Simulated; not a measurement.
# HfS2 (1T): relaxing cell and atoms and phonons, part 2 of 3

Aim: for HfS2 (1T), 5 runs in a chain (relaxing cell and atoms and phonons).

DFT PBEsol+D3(BJ), scalar-relativistic, plane waves, PAW.

## (3) Zone-centre phonons at 0 GPa

It takes the final geometry of an earlier run.

Contents of input.yaml:

```yaml
crystal:
  lattice:
    - [3.5474780383, 0.0, 0.0]
    - [-1.7737390192, 3.0722061006, 0.0]
    - [0.0, 0.0, 5.5768981656]
  atoms:
    - { symbol: Hf, position: [0.0, 0.0, 0.0] }
    - { symbol: S, position: [0.3333333333, 0.6666666667, 0.2619034947] }
    - { symbol: S, position: [0.6666666667, 0.3333333333, 0.7380965053] }
scf:
  occupations: { method: fixed }
output: {}
hamiltonian:
  xc: pbesol
  dispersion: d3bj
basis:
  ecutwfc: 500
kpoints:
  mp_grid: { grid: [12, 12, 8] }
phonons:
  method: dfpt
  dielectric: true
  eigenvectors: false
  rigid_motions: translations
```

Launch:

```
> dft run input.yaml --threads 3 --pin off --max-ram 8192MiB --backend cpu --events-out ev --progress --plain --runs-dir out
```

Standard output:

```text
Warning: RAYON_NUM_THREADS=3 ignored (pool sized by the plan → 3); use --threads N
[... 7 set-up lines as earlier in the session ...]
Crystal: 3 atoms, lattice volume = 60.780 Å³
Basis set: ecut = 500 eV, 1545 PW (Γ), exchange–correlation on 54×54×90 points (8 copies of the dense FFT grid, shifted against one another)
Bands: 23, of which v1, the nominal top of the filled ones, is band 19 counted from 1 (18 counted from 0)
[... 1 set-up line as earlier in the session ...]
k-points: 320 of 1152 (irreducible under 2 space group operations, time reversal used)
[... 10 set-up lines as earlier in the session ...]
SCF iter   1: F=—  HF=-17373.554058 eV  |F-HF|=—  |Δ(HF+E_count)|=         —  Δρ=5.35e-3  dr2=3.05e-2  ethr=1.77e-3  ⟨swp⟩=4.9  Hψ=27947  notcnv=0  defer=598
preconditioner: auto → Resta (q_TF=auto, 2.523 Å⁻¹)  ε∞=5.9  [insulator: Δε(μ)=0.362 eV  Ē_g=11.732 eV  n_scr=22 (ndim 8)  ℏωp=26.1 eV  f_vac=0.023  ε∞_Penn≈5.9]
SCF iter   2: F=—  HF=-17373.547796 eV  |F-HF|=—  |Δ(HF+E_count)|=   6.26e-3  Δρ=1.91e-3  dr2=2.55e-3  ethr=8.02e-5  ⟨swp⟩=2.1  Hψ=11446  notcnv=0  defer=635
SCF iter   3: F=—  HF=-17373.547621 eV  |F-HF|=—  |Δ(HF+E_count)|=   1.74e-4  Δρ=6.81e-4  dr2=3.31e-4  ethr=6.70e-6  ⟨swp⟩=2.0  Hψ=11400  notcnv=0  defer=635
SCF iter   4: F=—  HF=-17373.547734 eV  |F-HF|=—  |Δ(HF+E_count)|=   1.13e-4  Δρ=2.71e-4  dr2=5.52e-5  ethr=8.72e-7  ⟨swp⟩=2.0  Hψ=13453  notcnv=0  defer=362
SCF iter   5: F=—  HF=-17373.547662 eV  |F-HF|=—  |Δ(HF+E_count)|=   7.25e-5  Δρ=1.07e-4  dr2=5.36e-6  ethr=1.45e-7  ⟨swp⟩=2.0  Hψ=13392  notcnv=0
SCF iter   6: F=—  HF=-17373.547669 eV  |F-HF|=—  |Δ(HF+E_count)|=   7.16e-6  Δρ=2.48e-5  dr2=1.06e-6  ethr=1.41e-8  ⟨swp⟩=2.0  Hψ=13436  notcnv=0
SCF iter   7: F=—  HF=-17373.547670 eV  |F-HF|=—  |Δ(HF+E_count)|=   3.41e-7  Δρ=8.16e-6  dr2=5.06e-8  ethr=2.80e-9  ⟨swp⟩=2.0  Hψ=10116  notcnv=0
SCF iter   8: F=—  HF=-17373.547670 eV  |F-HF|=—  |Δ(HF+E_count)|=   6.05e-8  Δρ=2.38e-6  dr2=4.62e-9  ethr=1.33e-10  ⟨swp⟩=2.0  Hψ=13440  notcnv=0
SCF iter   9: F=—  HF=-17373.547670 eV  |F-HF|=—  |Δ(HF+E_count)|=   4.03e-9  Δρ=5.29e-7  dr2=1.74e-10  ethr=1.22e-11  ⟨swp⟩=2.0  Hψ=12142  notcnv=0
SCF iter  10: F=-17373.547670 eV  HF=-17373.547670 eV  |F-HF|=3.64e-12  |Δ(HF+E_count)|=  6.55e-11  Δρ=1.78e-7  dr2=3.03e-11  ethr=1.00e-12  ⟨swp⟩=7.0  Hψ=42591  notcnv=0
SCF 1 converged in 10 iterations: F = -17373.547670 eV  dr2 = 3.03e-11
NSCF: frozen V_eff on 7 k-points
DFPT response loops at Γ: preconditioner auto → Resta (q_TF=auto, 2.523 Å⁻¹)  ε∞=11.6 (no band partly filled); β = 1.00, the filter's whole step (`scf.mixing.beta` (0.50) is not read by the response loops at its default; to damp them type it under 1.00, their step now; it binds the ground state too); Broyden in place of MSR1
── the response to a field inside a basis, on 16×16×10 k-points: an SCF that follows is theirs, and a resumed run solves both again ──
Bands: 20, of which v1, the nominal top of the filled ones, is band 19 counted from 1 (18 counted from 0)
k-points: 680 of 2560 (irreducible under 4 space group operations)
[... 2 set-up lines as earlier in the session ...]
Eigensolver: Dense (680 Hₖ)
SCF iter   1: F=—  HF=-17373.543874 eV  |F-HF|=—  |Δ(HF+E_count)|=         —  Δρ=1.02e-4  dr2=1.10e-6  ethr=1.00e-1
preconditioner: auto → Resta (q_TF=auto, 2.523 Å⁻¹)  ε∞=7.9  [insulator: Δε(μ)=0.526 eV  Ē_g=9.916 eV  n_scr=22 (ndim 8)  ℏωp=26.1 eV  f_vac=0.021  ε∞_Penn≈7.9]
SCF iter   2: F=—  HF=-17373.543875 eV  |F-HF|=—  |Δ(HF+E_count)|=   9.32e-7  Δρ=5.46e-5  dr2=3.10e-7  ethr=2.89e-9
SCF iter   3: F=-17373.543875 eV  HF=-17373.543875 eV  |F-HF|=5.89e-8  |Δ(HF+E_count)|=   4.41e-7  Δρ=6.39e-6  dr2=1.50e-8  ethr=8.15e-10
SCF 1 converged in 3 iterations: F = -17373.543875 eV  dr2 = 1.50e-8
DFPT response loops at Γ: preconditioner auto → Resta (q_TF=auto, 2.523 Å⁻¹)  ε∞=10.7 (no band partly filled); β = 1.00, the filter's whole step (`scf.mixing.beta` (0.50) is not read by the response loops at its default; to damp them type it under 1.00, their step now; it binds the ground state too); Broyden in place of MSR1
SCF converged after 10 iterations
Free energy (F): -17373.547670 eV
Harris-Foulkes:  -17373.547670 eV  (|F-HF|=3.64e-12)
Internal energy: -17373.547670 eV  (E = F + TS)
E sigma→0 (E₀):  -17373.547670 eV
Fermi energy:    10.832178 eV
--- Per-component energies (eV) ---
  E_band       = -152.257079
  E_kinetic    = 637.133466
  E_local      = -7732.815231  (includes V_loc(G=0)·N_el)
  E_nonlocal   = -1180.270847
  E_hartree    = 3577.529395
  E_xc         = -490.672768
  E_vxc        = -441.668977  (∫ρ·V_xc dr)
  E_paw        = -7975.501748  (= ΣΔE_a)
  E_vpaw       = 1410.305875  (= ΣTr[D̂ρ^β])
  E_aug_tail   = 0.000001  (compensation charges beyond the density's cutoff)
  E_ewald      = -4209.313911
  E_disp       = -1.011016  (pairwise vdW)
  E_core_change = 1.374990  (= ΣΔE_core)
  E_smearing   = -0.000000  (= −TS)
  E_closure    = -0.000000  (closes the sum)
  Σ components = -17373.547670   (vs F -17373.547670, Δ=0.00e0)
--- Band table (eV; the first three rows and the last of 320) ---
  k-point 0: bands = ["-51.3095", "-20.0381", "-19.9048", "-19.9048", "-3.0012", "-1.5128", "-1.2791", "-1.2621", "-1.2621", "-1.2470", "-1.2470", "-1.2379", "-0.6584", "5.1231", "7.6648", "7.6648", "10.5449", "10.5449", "10.8322", "12.4518", "12.4518", "12.9190", "15.7063"]
  k-point 1: bands = ["-51.3095", "-20.0382", "-19.9048", "-19.9048", "-2.9539", "-1.5344", "-1.2791", "-1.2621", "-1.2621", "-1.2470", "-1.2470", "-1.2379", "-0.7343", "5.2976", "7.6764", "7.6764", "10.4532", "10.5031", "10.5031", "12.4394", "12.4394", "13.0497", "15.8090"]
  k-point 2: bands = ["-51.3095", "-20.0385", "-19.9048", "-19.9048", "-2.8209", "-1.6136", "-1.2792", "-1.2622", "-1.2622", "-1.2469", "-1.2469", "-1.2379", "-0.9025", "5.7736", "7.7054", "7.7054", "9.6346", "10.4047", "10.4047", "12.4089", "12.4089", "13.2167", "16.0722"]
  k-point 319: bands = ["-51.3001", "-20.1104", "-20.0129", "-19.9859", "-1.5365", "-1.4915", "-1.2677", "-1.2652", "-1.2581", "-1.2537", "-1.2426", "-1.0927", "-0.8980", "6.0052", "6.2644", "7.7246", "7.9003", "8.6165", "9.0330", "12.9688", "13.1123", "14.8242", "15.9933"]
--- Phonons (Γ-DFPT): 4 representative perturbations + reference, on 320 of 1152 k-points (Σ response iterations 12) ---
  k mesh reduced under 2 symmetry operations, with k and −k counted as one. Each operation leaves every solved perturbation unchanged. A smaller set is not considered because the run solves the response to a homogeneous field
  ASR residual: 1.043e-4 → 0.000e0 eV/Å²; symmetrization residual: 4.025e-5 eV/Å²
  pairwise dispersion correction: d3bj (s6 = 1.0, s8 = 2.9491, a1 = 0.4466, a2_bohr = 6.1742), with the weights of each atom's references fixed at the reference crystal's, and the forces and stress that the weights' published response gives there kept as a pressure on the atom's counted neighbours (hamiltonian.dispersion)
  ASR residual per site (eV/Å²): 6.18e-5 1.04e-4 1.04e-4
  Γ frequencies (cm⁻¹): 0.00 0.00 0.00 159.39 159.39 263.31 263.31 312.04 340.47
  ε∞ (high-frequency dielectric tensor):
       12.271261     0.000000     0.000000
        0.000000    12.271261     0.000000
        0.000000     0.000000     7.404423
  ε⁰ (static dielectric tensor: ions relaxed, cell fixed):
       43.452009     0.000000     0.000000
        0.000000    43.452009     0.000000
        0.000000     0.000000     8.284645
  ε⁰ − ε∞ (ionic part):
       31.180747     0.000000     0.000000
        0.000000    31.180747     0.000000
        0.000000     0.000000     0.880222
  softest optical mode at Γ: 159.39 cm⁻¹; the repairs (sum rule, projections) moved no ω² at Γ by more than (1.99 cm⁻¹)²
  Born effective charges Z* (e; rows j = field, columns β = displacement):
    site 0:
         6.79383    0.00000    0.00000
         0.00000    6.79383    0.00000
         0.00000    0.00000    2.23472
    site 1:
        -3.39691   -0.00000   -0.00000
        -0.00000   -3.39691   -0.00000
        -0.00000   -0.00000   -1.11736
    site 2:
        -3.39691   -0.00000   -0.00000
        -0.00000   -3.39691   -0.00000
        -0.00000   -0.00000   -1.11736
  Z* charge neutrality: 1.558e-3 e pre-enforcement
  solved inside a basis spanned on kpoints, on 16×16×10 k-points, its susceptibility summed on 18×18×10: ε∞ is read to err by 4.7e-2, Z* by 3.2e-2 e (field_mesh: kpoints solves on kpoints); Z* is corrected for what the basis lacks
  optical modes at Γ without the LO–TO term, one row a degenerate level:
      ω (cm⁻¹)  modes    IR ((D/Å)²/amu)
        159.39      2            45.1466
        263.31      2             0.0000
        312.04      1             2.4424
        340.47      1             0.0000
  optical modes at Γ + LO–TO along q̂ = [1.0000, 0.0000, 0.0000]:
      ω (cm⁻¹)  modes    IR ((D/Å)²/amu)
        159.39      1            22.5733
        263.31      2             0.0000
        299.93      1            22.5733
        312.04      1             2.4424
        340.47      1             0.0000
  optical modes at Γ + LO–TO along q̂ = [0.0000, 1.0000, 0.0000]:
      ω (cm⁻¹)  modes    IR ((D/Å)²/amu)
        159.39      1            22.5733
        263.31      2             0.0000
        299.93      1            22.5733
        312.04      1             2.4424
        340.47      1             0.0000
  optical modes at Γ + LO–TO along q̂ = [0.0000, 0.0000, 1.0000]:
      ω (cm⁻¹)  modes    IR ((D/Å)²/amu)
        159.39      2            45.1466
        263.31      2             0.0000
        330.07      1             2.4424
        340.47      1             0.0000
```

Run time: 5.3 min. Hardware: 3 threads of Arm Neoverse V1, shared host; peak memory 3.1 GiB.

The optical modes at Γ, the three translations left out and without the macroscopic field of LO modes (i: imaginary):

| cm⁻¹ | modes | IR intensity ((D/Å)²/amu) |
| --- | --- | --- |
| 159 | 2 | 45.15 |
| 263 | 2 | 0.00 |
| 312 | 1 | 2.44 |
| 340 | 1 | 0.00 |

Diagonal Born charges in e, distinct sites:

| atom | Z*xx | Z*yy | Z*zz | mean |
| --- | --- | --- | --- | --- |
| Hf1 | 6.79 | 6.79 | 2.23 | 5.27 |
| S2 | -3.40 | -3.40 | -1.12 | -2.64 |

Each polar mode adds Δε = (4.92064×10⁷/V)·S/ν² along x (S its oscillator strength in e²/amu, ν in cm⁻¹, V = 60.78 Å³):

| ν (cm⁻¹) | S_xx | Δε |
| --- | --- | --- |
| 159.4 | 0.9784 | 31.18 |

The sum is 31.18; with ε∞,xx = 12.27 that makes 43.45, and the run's static tensor has 43.45.

For a wave vector along x the longitudinal modes lie at 300 cm⁻¹. The Lyddane–Sachs–Teller product Π(ν_LO/ν_TO)² = 3.54 matches ε0/ε∞ = 3.54.

## (4) Zone-centre phonons at 3 GPa

It takes the final geometry of an earlier run.

Contents of input.yaml:

```yaml
crystal:
  lattice:
    - [3.5020317964, 0.0, 0.0]
    - [-1.7510158982, 3.0328485005, 0.0]
    - [0.0, 0.0, 5.4169077196]
  atoms:
    - { symbol: Hf, position: [0.0, 0.0, 0.0] }
    - { symbol: S, position: [0.3333333333, 0.6666666667, 0.2713798872] }
    - { symbol: S, position: [0.6666666667, 0.3333333333, 0.7286201128] }
scf:
  occupations: { method: fixed }
output: {}
hamiltonian:
  xc: pbesol
  dispersion: d3bj
basis:
  ecutwfc: 500
kpoints:
  mp_grid: { grid: [12, 12, 8] }
phonons:
  method: dfpt
  dielectric: true
  eigenvectors: false
  rigid_motions: translations
```

Launch:

```
> dft run input.yaml --threads 3 --pin off --max-ram 8192MiB --backend cpu --events-out ev --progress --plain --runs-dir out
```

Standard output:

```text
Warning: RAYON_NUM_THREADS=3 ignored (pool sized by the plan → 3); use --threads N
[... 7 set-up lines as earlier in the session ...]
Crystal: 3 atoms, lattice volume = 57.534 Å³
Basis set: ecut = 500 eV, 1459 PW (Γ), exchange–correlation on 54×54×80 points (8 copies of the dense FFT grid, shifted against one another)
Bands: 23, of which v1, the nominal top of the filled ones, is band 19 counted from 1 (18 counted from 0)
[... 1 set-up line as earlier in the session ...]
k-points: 320 of 1152 (irreducible under 2 space group operations, time reversal used)
[... 10 set-up lines as earlier in the session ...]
SCF iter   1: F=—  HF=-17373.524776 eV  |F-HF|=—  |Δ(HF+E_count)|=         —  Δρ=5.10e-3  dr2=2.31e-2  ethr=1.77e-3  ⟨swp⟩=5.0  Hψ=28132  notcnv=0  defer=594
preconditioner: auto → Resta (q_TF=auto, 2.546 Å⁻¹)  ε∞=6.2  [insulator: Δε(μ)=0.047 eV  Ē_g=11.787 eV  n_scr=22 (ndim 8)  ℏωp=26.8 eV  f_vac=0.013  ε∞_Penn≈6.2]
SCF iter   2: F=—  HF=-17373.519845 eV  |F-HF|=—  |Δ(HF+E_count)|=   4.93e-3  Δρ=2.03e-3  dr2=2.60e-3  ethr=6.07e-5  ⟨swp⟩=2.2  Hψ=12504  notcnv=0  defer=633
SCF iter   3: F=—  HF=-17373.519655 eV  |F-HF|=—  |Δ(HF+E_count)|=   1.90e-4  Δρ=6.57e-4  dr2=3.23e-4  ethr=6.84e-6  ⟨swp⟩=2.0  Hψ=11836  notcnv=0  defer=633
SCF iter   4: F=—  HF=-17373.519672 eV  |F-HF|=—  |Δ(HF+E_count)|=   1.72e-5  Δρ=1.30e-4  dr2=1.14e-5  ethr=8.50e-7  ⟨swp⟩=2.0  Hψ=11638  notcnv=0  defer=293
SCF iter   5: F=—  HF=-17373.519679 eV  |F-HF|=—  |Δ(HF+E_count)|=   6.88e-6  Δρ=5.50e-5  dr2=2.67e-6  ethr=3.00e-8  ⟨swp⟩=2.0  Hψ=13120  notcnv=0
SCF iter   6: F=—  HF=-17373.519678 eV  |F-HF|=—  |Δ(HF+E_count)|=   1.04e-6  Δρ=2.24e-5  dr2=7.63e-7  ethr=7.03e-9  ⟨swp⟩=2.0  Hψ=13009  notcnv=0
SCF iter   7: F=—  HF=-17373.519678 eV  |F-HF|=—  |Δ(HF+E_count)|=   2.71e-7  Δρ=8.42e-6  dr2=8.22e-8  ethr=2.01e-9  ⟨swp⟩=2.0  Hψ=9301  notcnv=0
SCF iter   8: F=—  HF=-17373.519678 eV  |F-HF|=—  |Δ(HF+E_count)|=   4.39e-8  Δρ=1.93e-6  dr2=3.19e-9  ethr=2.16e-10  ⟨swp⟩=2.0  Hψ=9301  notcnv=0
SCF iter   9: F=—  HF=-17373.519678 eV  |F-HF|=—  |Δ(HF+E_count)|=   2.68e-9  Δρ=4.73e-7  dr2=1.88e-10  ethr=8.39e-12  ⟨swp⟩=2.0  Hψ=12118  notcnv=0
SCF iter  10: F=-17373.519678 eV  HF=-17373.519678 eV  |F-HF|=7.28e-12  |Δ(HF+E_count)|=  3.64e-11  Δρ=1.14e-7  dr2=8.92e-12  ethr=1.00e-12  ⟨swp⟩=7.2  Hψ=42006  notcnv=0
SCF 1 converged in 10 iterations: F = -17373.519678 eV  dr2 = 8.92e-12
NSCF: frozen V_eff on 320 k-points
NSCF: frozen V_eff on 93 k-points
DFPT response loops at Γ: preconditioner auto → Resta (q_TF=auto, 2.546 Å⁻¹)  ε∞=22.3 (no band partly filled); β = 1.00, the filter's whole step (`scf.mixing.beta` (0.50) is not read by the response loops at its default; to damp them type it under 1.00, their step now; it binds the ground state too); Broyden in place of MSR1
── the response to a field inside a basis, on 16×16×10 k-points: an SCF that follows is theirs, and a resumed run solves both again ──
Bands: 20, of which v1, the nominal top of the filled ones, is band 19 counted from 1 (18 counted from 0)
k-points: 680 of 2560 (irreducible under 4 space group operations)
[... 2 set-up lines as earlier in the session ...]
Eigensolver: Dense (680 Hₖ)
SCF iter   1: F=—  HF=-17373.515859 eV  |F-HF|=—  |Δ(HF+E_count)|=         —  Δρ=1.24e-4  dr2=1.42e-6  ethr=1.00e-1
preconditioner: auto → Resta (q_TF=auto, 2.546 Å⁻¹)  ε∞=8.4  [insulator: Δε(μ)=0.223 eV  Ē_g=9.884 eV  n_scr=22 (ndim 8)  ℏωp=26.8 eV  f_vac=0.012  ε∞_Penn≈8.4]
SCF iter   2: F=—  HF=-17373.515860 eV  |F-HF|=—  |Δ(HF+E_count)|=   9.35e-7  Δρ=6.58e-5  dr2=3.71e-7  ethr=3.73e-9
SCF iter   3: F=-17373.515861 eV  HF=-17373.515861 eV  |F-HF|=1.40e-8  |Δ(HF+E_count)|=   4.26e-7  Δρ=4.65e-6  dr2=5.34e-9  ethr=9.76e-10
SCF 1 converged in 3 iterations: F = -17373.515861 eV  dr2 = 5.34e-9
DFPT response loops at Γ: preconditioner auto → Resta (q_TF=auto, 2.546 Å⁻¹)  ε∞=16.4 (no band partly filled); β = 1.00, the filter's whole step (`scf.mixing.beta` (0.50) is not read by the response loops at its default; to damp them type it under 1.00, their step now; it binds the ground state too); Broyden in place of MSR1
SCF converged after 10 iterations
Free energy (F): -17373.519678 eV
Harris-Foulkes:  -17373.519678 eV  (|F-HF|=7.28e-12)
Internal energy: -17373.519678 eV  (E = F + TS)
E sigma→0 (E₀):  -17373.519678 eV
Fermi energy:    11.982327 eV
--- Per-component energies (eV) ---
  E_band       = -115.994755
  E_kinetic    = 639.468226
  E_local      = -7478.460781  (includes V_loc(G=0)·N_el)
  E_nonlocal   = -1180.020570
  E_hartree    = 3468.201250
  E_xc         = -491.603226
  E_vxc        = -442.903871  (∫ρ·V_xc dr)
  E_paw        = -7975.881244  (= ΣΔE_a)
  E_vpaw       = 1409.519777  (= ΣTr[D̂ρ^β])
  E_aug_tail   = 0.000001  (compensation charges beyond the density's cutoff)
  E_ewald      = -4355.528232
  E_disp       = -1.070092  (pairwise vdW)
  E_core_change = 1.374990  (= ΣΔE_core)
  E_smearing   = -0.000000  (= −TS)
  E_closure    = 0.000000  (closes the sum)
  Σ components = -17373.519678   (vs F -17373.519678, Δ=0.00e0)
--- Band table (eV; the first three rows and the last of 320) ---
  k-point 0: bands = ["-50.2705", "-19.0250", "-18.8736", "-18.8736", "-2.3275", "-0.5149", "-0.2361", "-0.2215", "-0.2215", "-0.2020", "-0.2020", "-0.1940", "0.3312", "5.7297", "8.5811", "8.5811", "11.5540", "11.5540", "11.9823", "13.4303", "13.4303", "13.7951", "16.5085"]
  k-point 1: bands = ["-50.2705", "-19.0252", "-18.8736", "-18.8736", "-2.2684", "-0.5502", "-0.2361", "-0.2215", "-0.2215", "-0.2020", "-0.2020", "-0.1940", "0.2366", "5.9382", "8.5978", "8.5978", "11.4931", "11.4931", "11.5361", "13.4128", "13.4128", "13.9611", "16.6436"]
  k-point 2: bands = ["-50.2705", "-19.0257", "-18.8735", "-18.8735", "-2.0978", "-0.6870", "-0.2363", "-0.2216", "-0.2216", "-0.2019", "-0.2019", "-0.1940", "0.0459", "6.5001", "8.6397", "8.6397", "10.6105", "11.3511", "11.3511", "13.3696", "13.3696", "14.1507", "16.9922"]
  k-point 319: bands = ["-50.2591", "-19.1101", "-18.9978", "-18.9641", "-0.6960", "-0.5298", "-0.2275", "-0.2205", "-0.2146", "-0.2098", "-0.1989", "-0.1098", "0.0858", "6.7497", "6.9514", "8.6603", "8.6706", "9.5973", "9.9132", "13.8947", "14.0086", "15.9753", "17.0529"]
--- Phonons (Γ-DFPT): 4 representative perturbations + reference, on 320 of 1152 k-points (Σ response iterations 14) ---
  k mesh reduced under 2 symmetry operations, with k and −k counted as one. Each operation leaves every solved perturbation unchanged. A smaller set is not considered because the run solves the response to a homogeneous field
  ASR residual: 5.417e-5 → 0.000e0 eV/Å²; symmetrization residual: 4.840e-5 eV/Å²
  pairwise dispersion correction: d3bj (s6 = 1.0, s8 = 2.9491, a1 = 0.4466, a2_bohr = 6.1742), with the weights of each atom's references fixed at the reference crystal's, and the forces and stress that the weights' published response gives there kept as a pressure on the atom's counted neighbours (hamiltonian.dispersion)
  ASR residual per site (eV/Å²): 5.42e-5 2.77e-5 2.77e-5
  Γ frequencies (cm⁻¹): 0.00 0.00 0.00 167.42 167.42 269.41 269.41 321.65 356.99
  ε∞ (high-frequency dielectric tensor):
       13.506198    -0.000000     0.000000
       -0.000000    13.506198    -0.000000
        0.000000    -0.000000     9.175029
  ε⁰ (static dielectric tensor: ions relaxed, cell fixed):
       43.542701     0.000000     0.000000
        0.000000    43.542701    -0.000000
        0.000000    -0.000000    10.259630
  ε⁰ − ε∞ (ionic part):
       30.036503     0.000000     0.000000
        0.000000    30.036503    -0.000000
        0.000000    -0.000000     1.084601
  softest optical mode at Γ: 167.42 cm⁻¹; the repairs (sum rule, projections) moved no ω² at Γ by more than (1.98 cm⁻¹)²
  Born effective charges Z* (e; rows j = field, columns β = displacement):
    site 0:
         6.81425   -0.00000    0.00000
        -0.00000    6.81425   -0.00000
         0.00000   -0.00000    2.48784
    site 1:
        -3.40713    0.00000   -0.00000
         0.00000   -3.40713    0.00000
        -0.00000    0.00000   -1.24392
    site 2:
        -3.40713    0.00000   -0.00000
         0.00000   -3.40713    0.00000
        -0.00000    0.00000   -1.24392
  Z* charge neutrality: 1.763e-3 e pre-enforcement
  solved inside a basis spanned on kpoints, on 16×16×10 k-points, its susceptibility summed on 18×18×10: ε∞ is read to err by 6.2e-2, Z* by 4.0e-2 e (field_mesh: kpoints solves on kpoints); Z* is corrected for what the basis lacks
  optical modes at Γ without the LO–TO term, one row a degenerate level:
      ω (cm⁻¹)  modes    IR ((D/Å)²/amu)
        167.42      2            45.4185
        269.41      2             0.0000
        321.65      1             3.0270
        356.99      1             0.0000
  optical modes at Γ + LO–TO along q̂ = [1.0000, 0.0000, 0.0000]:
      ω (cm⁻¹)  modes    IR ((D/Å)²/amu)
        167.42      1            22.7092
        269.41      2             0.0000
        300.60      1            22.7092
        321.65      1             3.0270
        356.99      1             0.0000
  optical modes at Γ + LO–TO along q̂ = [0.0000, 1.0000, 0.0000]:
      ω (cm⁻¹)  modes    IR ((D/Å)²/amu)
        167.42      1            22.7092
        269.41      2             0.0000
        300.60      1            22.7092
        321.65      1             3.0270
        356.99      1             0.0000
  optical modes at Γ + LO–TO along q̂ = [0.0000, 0.0000, 1.0000]:
      ω (cm⁻¹)  modes    IR ((D/Å)²/amu)
        167.42      2            45.4185
        269.41      2             0.0000
        340.13      1             3.0270
        356.99      1             0.0000
```

It took 5.1 min on 3 threads of Arm Neoverse V1, shared host; peak memory 3 GiB.

Optical levels at the zone centre, without the three acoustic modes and without the macroscopic field of LO modes (i: imaginary):

| cm⁻¹ | THz | modes | IR intensity ((D/Å)²/amu) |
| --- | --- | --- | --- |
| 167 | 5.02 | 2 | 45.42 |
| 269 | 8.08 | 2 | 0.00 |
| 322 | 9.64 | 1 | 3.03 |
| 357 | 10.70 | 1 | 0.00 |

Diagonal Born charges in e, distinct sites:

| atom | Z*xx | Z*yy | Z*zz | mean |
| --- | --- | --- | --- | --- |
| Hf1 | 6.81 | 6.81 | 2.49 | 5.37 |
| S2 | -3.41 | -3.41 | -1.24 | -2.69 |

Each polar mode adds Δε = (4.92064×10⁷/V)·S/ν² along x (S its oscillator strength in e²/amu, ν in cm⁻¹, V = 57.53 Å³):

| ν (cm⁻¹) | S_xx | Δε |
| --- | --- | --- |
| 167.4 | 0.9843 | 30.03 |

The sum is 30.03; with ε∞,xx = 13.51 that makes 43.54, and the run's static tensor has 43.54.

For a wave vector along x the longitudinal modes lie at 301 cm⁻¹. The Lyddane–Sachs–Teller product Π(ν_LO/ν_TO)² = 3.22 matches ε0/ε∞ = 3.22.

(Continued in part 3 of 3.)
